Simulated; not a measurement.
## AuSb₂ (CdI2-type structure)

The computed numbers are results of PBE, scalar-relativistic (no spin polarisation) in a plane-wave PAW code at 420 eV, 10×10×8 k-mesh, Gaussian smearing of 0.05 eV; PAW files: the program's generated set soft_2.

```
CELL_PARAMETERS angstrom
4.18838 0.00000 0.00000
-2.09419 3.62725 0.00000
0.00000 0.00000 5.05227
ATOMIC_POSITIONS crystal
Au 0.00000 0.00000 0.00000
Sb 0.33333 0.66667 0.28731
Sb 0.66667 0.33333 0.71269
```

The start was a prototype's sites filled with these elements. The Crystallography Open Database lists the compound in space groups Pa-3, Fm-3m, so this is a trial structure.

The cell above was scaled in volume, and shape and atoms were relaxed at each volume within its symmetry. Energies are counted from the cell above.

The cell is relaxed to zero pressure at this level.

| V (Å³/atom) | ΔE (meV/atom) | P (GPa) |
| --- | --- | --- |
| 24.18 | 17.3 | 4.3 |
| 24.56 | 8.8 | 2.9 |
| 25.07 | 2.1 | 1.4 |
| 25.59 | 0.0 | 0.0 |
| 26.10 | 1.9 | -1.1 |
| 26.61 | 6.4 | -1.7 |
| 27.38 | 16.6 | -2.5 |
| 28.14 | ? | ? |

(1) Fill in the withheld row.

(2) Can a bulk modulus be trusted from these points?

Answers:

(1) ΔE (meV/atom): 29.4, P (GPa): -2.9.

(2) No. The energies are smooth (scatter 0.09 meV/atom), but the fit's B0′ of 12.0 is out of the usual range: the curve is too flat or too lopsided over this range, or mesh noise enters, and a third-order form can't fix it.

Scalar-relativistic only: spin–orbit splittings of the heavy atoms' levels are missing. The cell is a metal with an odd number of electrons, and spin polarisation wasn't tried.

Wall-clock times with 3 atoms in the input, where recorded: PBE fixed-volume relaxation (7 runs), 14 to 36 s each; PBE single point, 33 s. They ran on 2 threads of Arm Neoverse V2. Launch command: `dft run input.yaml --threads 2 --pin off --max-ram 2662MiB --backend cpu --events-out ev --progress --plain --runs-dir out`. This isn't a like-for-like benchmark. The hosts were shared, so the times are rough. The program was a development build.
